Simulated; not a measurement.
Two states of VO$_{2}$

```
V O
1.0
     4.53728    0.00000    0.00000
     0.00000    4.53728    0.00000
     0.00000    0.00000    2.98259
V O
2 4
Cartesian
  0.0000 0.0000 0.0000
  2.2686 2.2686 1.4913
  1.3793 1.3793 0.0000
  3.1579 3.1579 0.0000
  3.6480 0.8893 1.4913
  0.8893 3.6480 1.4913
```

Single point with PBE, with U_eff = 6.01 eV on V d (all-electron-ortho-atomic projectors). Cutoff 420 eV, PAW datasets, 5×5×8 Γ-centred k mesh, fermi-dirac filling (width 0.0239 eV).

State A: V1 up, V2 down (collinear spin). State B: V1 up, V2 up (collinear spin).

Task: Compare the two self-consistent states.

Result: State B is lower by 6.1 meV an atom at zero smearing.

```json
{"state": "A", "free energy (meV/atom)": "6.1", "largest moment in a small sphere (μB)": "0.86", "net moment (μB/cell)": "0.00", "gap on mesh (eV)": "1.68", "pressure (GPa)": "1.2", "largest force (eV/Å)": "0.45"}
{"state": "B", "free energy (meV/atom)": "0.0", "largest moment in a small sphere (μB)": "0.91", "net moment (μB/cell)": "2.00", "gap on mesh (eV)": "1.33", "pressure (GPa)": "1.3", "largest force (eV/Å)": "0.43"}
```

Origin: a known structure type with other elements, at an estimated volume, so it need not be a known compound. Caveats: an odd or shifted mesh can miss the band edges, so this level's true gap may be smaller.

Run times: of two timed runs behind this (inputs of 6 atoms), the shorter took 54 s of wall time and the longer 60 s, on one thread (processor not recorded). The program was a development build.
